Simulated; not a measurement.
Theory: DFT PBE, scalar-relativistic, plane waves, PAW. Settings: cutoff 420 eV, Γ-centred meshes spaced at most about 0.3 Å⁻¹, and about 0.25 Å⁻¹ or finer for metals (2π included), Gaussian smearing. No spin polarisation.

These are static total energies at zero pressure.

Two forms of Mo3W2 were relaxed alike.

A.

```
Mo W
1.0
     1.50142    0.86685   10.47682
    -1.50142    0.86685   10.47682
     0.00000   -1.73369   10.47682
Mo W
3 2
Cartesian
  0.0000 0.0000 12.5488
  0.0000 0.0000 0.0000
  0.0000 0.0000 18.8817
  0.0000 0.0000 6.3023
  0.0000 0.0000 25.1281
```

B.

```
Mo W
1.0
     0.00000    2.24330   11.20563
     1.58511    0.00000   11.20563
     1.58511    2.24330    0.00000
Mo W
3 2
Direct
  0.90049 0.90049 0.09951
  0.50000 0.50000 0.50000
  0.09951 0.09951 0.90049
  0.69966 0.69966 0.30034
  0.30034 0.30034 0.69966
```

Problem. Which would you expect to be lower, and how large is the difference?

Solution. B is lower, by 0.38 eV/atom. A has Mo and W ordered on fcc sites, space group R-3m (No. 166), 16.4 Å³/atom and no gap on its mesh; B has Mo and W ordered on bcc sites, space group Fmmm (No. 69), 15.9 Å³/atom and no gap. Counting all near atoms (those within 1.25 times the shortest distance at each site; a plus sign parts nearer from farther groups), A has Mo 6+6, W 12 and B has Mo 8+6, W 8+6. In A, Mo on a site of symmetry 3m is surrounded by 3 Mo at 2.70 Å, 3 W at 2.73 Å and 6 Mo at 3.00 Å; around Mo on a site of symmetry -3m lie 6 Mo at 2.70 Å and 6 Mo at 3.00 Å; W has 3 Mo at 2.73 Å, 3 W at 2.74 Å and 6 W at 3.00 Å. In B, around Mo on a site of symmetry mm2 lie 6 Mo at 2.74–2.75 Å, 2 W at 2.75 Å, 4 Mo at 3.16–3.17 Å and 2 W at 3.17 Å; Mo on a site of symmetry mmm has 8 Mo at 2.74–2.75 Å and 6 Mo at 3.16–3.17 Å; W is surrounded by 6 W at 2.75–2.76 Å, 2 Mo at 2.75 Å, 4 W at 3.17–3.18 Å and 2 Mo at 3.17 Å. Both come from invented guesses. Shaken at random and relaxed again, B came back.

These runs have no spin–orbit coupling, which can matter for W. Cells without such a test can be saddle points.
